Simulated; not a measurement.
Theory: DFT PBE, scalar-relativistic, plane waves, PAW. All cells share a 420 eV cutoff and Γ-centred k meshes spaced about 0.3 Å⁻¹ or finer (0.25 for metals, 2π included). No spin polarisation.

All energies are static (0 K, no zero-point motion).

Compare these two cells of Ga5SiTe2, each relaxed at this level.

A.

Space group I4/mcm (No. 140). a = 7.932 Å, b = 7.932 Å, c = 11.199 Å, α = 90.00°, β = 90.00°, γ = 90.00°
```
atom  site  symmetry       x       y       z
  Ga   16l       ..m  0.1502  0.3498  0.3218
  Ga    4c     4/m.. 0.0000  0.0000  0.0000
  Si    4a       422  0.0000  0.0000  0.2500
  Te    8h      m.2m  0.3420  0.1580  0.5000
```

B.

Space group P-42m (No. 111). a = 6.006 Å, b = 6.006 Å, c = 6.097 Å, α = 90.00°, β = 90.00°, γ = 90.00°
```
atom  site  symmetry       x       y       z
  Ga    4n       ..m  0.7521  0.2479  0.7912
  Ga    1d      -42m  0.5000  0.5000  0.0000
  Si    1a      -42m  0.0000  0.0000  0.0000
  Te    2f      222. 0.5000  0.0000  0.5000
```

Task: Which is lower in energy, and by how much?

Result: B is lower, by 157 meV/atom. A has space group I4/mcm (No. 140), 22.0 Å³/atom and no gap on its mesh; B has space group P-42m (No. 111), 27.5 Å³/atom and no gap. Counting Si or Te atoms around Ga (for each partner element, those within 1.25 times its shortest distance or 1.15 times the sum of covalent radii, where it is the nearest in units of that sum or under 1.3; a plus sign parts groups by distance over the sum of covalent radii; the shortest distance is added where it exceeds 1.18 times the sum of covalent radii; a slash parts the counts of unlike sites), A has Ga 3+1/6 and B has Ga 3/8 from 4.3 Å. The lower one is the more open, so pressure narrows the difference. Both come from trial cells of a structure search.

These runs have no spin–orbit coupling, which can matter for Te. In P-42m an odd number of electrons in the primitive cell allows no gap without spin; a larger cell or a magnetic state could open one. With atoms moved at random, B came back. A had no clear such test and can be a saddle point.

Wall time of the runs, where recorded: PBE cell relaxation (2 runs, 8 to 16 atoms), 2.7 to 3.5 min each on one thread; PBE phonon run, 6 min on 3 threads. They ran on Intel Xeon 6975P-C (Granite Rapids). Launch command of the longest: `dft run input.yaml --threads 3 --pin off --max-ram 7680MiB --backend cpu --events-out ev --progress --plain --runs-dir out`. The times give a sense of scale, and aren't a controlled comparison. The hosts were shared, so the times are rough. The program was a development build.
